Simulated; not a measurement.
# ZrSi₂ in the AlB2-type structure

Method: PBE, scalar-relativistic; no spin polarisation; PAW, 420 eV, 7×7×7 k-mesh, Gaussian smearing of 0.05 eV. The datasets are the program's generated set soft_2.

```cif
data_structure
_symmetry_space_group_name_H-M 'P 1'
_symmetry_Int_Tables_number 1
_cell_length_a 8.0887
_cell_length_b 4.0444
_cell_length_c 3.5448
_cell_angle_alpha 90.000
_cell_angle_beta 90.000
_cell_angle_gamma 120.000
_cell_volume 100.43
loop_
_atom_site_label
_atom_site_type_symbol
_atom_site_fract_x
_atom_site_fract_y
_atom_site_fract_z
_atom_site_occupancy
Zr1 Zr 0.00000 0.00000 0.00000 1
Si1 Si 0.16667 0.66667 0.50000 1
Si2 Si 0.33333 0.33333 0.50000 1
Zr2 Zr 0.50000 0.00000 0.00000 1
Si3 Si 0.66667 0.66667 0.50000 1
Si4 Si 0.83333 0.33333 0.50000 1
```

The cell came from substitution into a structure type; whether the compound takes it is for experiment to say.

The cell above (space group P6/mmm at a tolerance of 0.05 Å) comes from a relaxation within its symmetry on a finer mesh. All atoms were then moved at random (spread 0.15 Å) and the cell was relaxed without symmetry.

A non-hydrostatic stress of up to 0.4 GPa remains in this cell.

**Question.** What does it relax into?

**Answer.** It doesn't stay. The energy falls by 181.1 meV/atom and the symmetry goes from P6/mmm to Cmcm (No. 63, tolerance 0.05 Å), with a volume change of -0.7 %. It stays metallic.

The relaxed cell:

```
CELL_PARAMETERS angstrom
8.51593 0.71599 -0.85955
-1.81895 3.15057 0.00000
-0.37669 -0.21748 3.59474
ATOMIC_POSITIONS crystal
Zr 0.04571 0.05808 0.89318
Si 0.15783 0.67022 0.44875
Si 0.35594 0.36834 0.54873
Zr 0.46807 0.98047 0.10431
Si 0.67924 0.69160 0.70804
Si 0.83454 0.34693 0.28945
```

Conventional cell at that tolerance: a = 3.62 Å, b = 15.15 Å, c = 3.64 Å, α = 90.00°, β = 90.00°, γ = 90.00°.

```csv
"step (a selection, trial steps included)",E − E(end) (meV/atom)
1,462.1
2,210.6
3,152.4
4,103.8
5,56.6
6,11.8
7,2.8
8,2.3
9,2.1
10,2.1
11,0.0
12,0.0
13,0.0
```

The k-mesh is coarse, so small energy differences aren't converged.

Wall-clock times with 6 atoms in the input, where recorded: PBE single point, 3.7 s; PBE cell relaxation, 4.5 min. They ran on 2 threads of Arm Neoverse V2. Launch command: `dft run input.yaml --threads 2 --pin off --max-ram 2662MiB --backend cpu --events-out ev --progress --plain --runs-dir out`. The times give a sense of scale, and aren't a controlled comparison. The hosts were shared with other jobs. The program was a development build.
